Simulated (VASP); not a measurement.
In TaC (rock salt type) the Ta atom of the primitive cell, with all its periodic images, is moved by 0.06 Å along [111].

```
Ta C
1.0
     0.00000    2.24000    2.24000
     2.24000    0.00000    2.24000
     2.24000    2.24000    0.00000
Ta C
1 1
Direct
  0.00773 0.00773 0.00773
  0.50000 0.50000 0.50000
```

All numbers below come from HSE06, plane waves, standard recommended PAW potentials in VASP 6.6.1.

Cutoff 520 eV; orbitals from an earlier step on the same cell; potentials Ta_pv C; PREC = Accurate; HFSCREEN = 0.208; HFRCUT = 0; PRECFOCK = Normal; k-mesh 4×4×4 Γ-centred; Fermi–Dirac smearing of 0.1 eV; no spin polarisation; no spin–orbit coupling.

What force results?

The force on it along the displacement is -0.5324 eV/Å, a force constant of 8.87 eV/Å². The cell stands under a pressure of -5.9 GPa, which shifts the constant from its value at the relaxed volume.

```json
{"atom": "Ta1", "Fx (eV/Å)": "-0.3074", "Fy (eV/Å)": "-0.3074", "Fz (eV/Å)": "-0.3074"}
{"atom": "C2", "Fx (eV/Å)": "0.3074", "Fy (eV/Å)": "0.3074", "Fz (eV/Å)": "0.3074"}
```

The k-mesh is coarse, so these values belong to this mesh and can lie far from the converged ones. Potentials made with PBE were used with another functional.

Timing: the VASP run behind this (2 atoms in its input) took 6.5 min on one MPI rank (processor not recorded). The command was `vasp_std`. The host was shared with other jobs.
